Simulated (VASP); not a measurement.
The system is BPt.

```
CELL_PARAMETERS angstrom
-1.61132 1.61132 2.25163
1.61132 -1.61132 2.25163
1.61132 1.61132 -2.25163
ATOMIC_POSITIONS crystal
B 0.50000 0.50000 0.00000
Pt 0.00000 0.00000 0.00000
```

The cell was built by a generator and needn't be a form met in nature.

| Quantity | Value |
| --- | --- |
| Program | VASP 6.6.1 |
| Task | relaxation of cell and atoms |
| Functional | r2SCANh |
| Potentials or basis | VASP PAW PBE potentials, release 64 (B, Pt) |
| Cutoff | 600 eV |
| k mesh | 6 × 6 × 6 |
| Occupations | gaussian, width 0.05 eV |
| Spin | no spin polarisation |

At the start: pressure -6.8 GPa; volume 11.69 Å³/atom.

**Question.** Where does the relaxation end?

**Answer.** Over 5 steps the energy falls by 7.9 meV/atom and the volume is 11.37 Å³/atom (-2.8 %); space group Fm-3m (No. 225, to 0.05 Å).

The path:
```csv
step,energy change (eV),largest force (eV/Å),pressure (GPa),volume (Å³)
1,0.0000,0.0000,-6.83,23.38
2,0.0242,0.0000,13.34,21.74
3,-0.0151,0.0000,0.15,22.73
4,-0.0151,0.0000,0.28,22.72
5,-0.0158,0.0000,0.13,22.73
```

Final structure:
```yaml
crystal:
  lattice:
    - [-1.59018, 1.59018, 2.24734]
    - [1.59018, -1.59018, 2.24734]
    - [1.59018, 1.59018, -2.24734]
  atoms:
    - { symbol: B, position: [0.50000, 0.50000, 0.00000] }
    - { symbol: Pt, position: [0.00000, 0.00000, 0.00000] }
```

Caveat: the k mesh is coarse (spacing up to 0.46 Å⁻¹), so the values aren't converged, least of all with exact exchange; the PAW data sets were made with another functional, which shifts forces and pressure a little.

The r2SCANh cell relaxation behind this (2 atoms in its input) took 81 min (wall time) on one MPI rank of Intel Xeon Platinum 8488C (Sapphire Rapids). The command was `mpirun -np 1 vasp_std > vasp.out`. The host was shared with other jobs.
